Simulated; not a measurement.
Level of theory: DFT PBE, scalar-relativistic, plane waves, PAW. All cells share a 420 eV cutoff and Γ-centred k meshes spaced at most about 0.3 Å⁻¹ (about 0.25 or finer for metals, 2π included). No spin polarisation in the final relaxations.

All energies are static (0 K, no zero-point motion).

Two relaxed structures of HfTi3N4:

A. Space group Pm-3m (No. 221), cubic, a = 4.342 Å. Hf is surrounded by 6 N at 2.17 Å and 12 Ti at 3.07 Å; Ti is surrounded by 6 N at 2.17 Å, 4 Hf at 3.07 Å and 8 Ti at 3.07 Å; N on a site of symmetry 4/mmm is surrounded by 2 Hf at 2.17 Å and 4 Ti at 2.17 Å; around N on a site of symmetry m-3m lie 6 Ti at 2.17 Å.

B. Space group P4/mmm (No. 123), tetragonal, a = 3.074 Å, c = 8.676 Å. Hf is surrounded by 6 N at 2.17–2.22 Å, 4 Hf at 3.07 Å and 8 Ti at 3.16 Å; Ti on a site of symmetry 4mm has 1 N at 2.05 Å, 5 N at 2.17–2.29 Å, 8 Ti at 2.99–3.07 Å and 4 Hf at 3.16 Å; Ti on a site of symmetry 4/mmm has 6 N at 2.12–2.17 Å; around N on a site of symmetry 4mm lie 5 Ti at 2.12–2.17 Å and 1 Hf at 2.22 Å; around N on a site of symmetry 4/mmm lie 2 Ti at 2.05 Å and 4 Ti at 2.17 Å; 1 more site not described.

Question: Which placement of the atoms is lower in energy, and by how much?

Answer: B is lower, by 6 meV/atom. The two share one framework of sites and differ in which element sits where. A has Hf and Ti ordered on rock salt sites, space group Pm-3m (No. 221), 10.2 Å³/atom and no gap on its mesh; B has Hf and Ti ordered on rock salt sites, space group P4/mmm (No. 123), 10.2 Å³/atom and no gap. Counting N atoms around Hf and Ti (those within 1.25 times the shortest such distance or 1.15 times the sum of covalent radii), A and B both have Hf 6, Ti 6. Both come from invented guesses.

The k mesh leaves some 4 meV/atom of noise in the energy of each metallic cell. These runs have no spin–orbit coupling, which can matter for Hf. With atoms moved at random, P4/mmm came back. Other cells relaxed within their symmetry can be saddle points.

Cost: of two of the runs behind this (PBE cell relaxation; inputs of 8 atoms), the shorter needed 49 s of wall time and the longer 2.1 min, on one thread of Arm Neoverse V1. Launch command: `dft run input.yaml --threads 1 --pin off --max-ram 2560MiB --backend cpu --events-out ev --progress --plain --runs-dir out`. The hosts were shared, and the program was a development build.
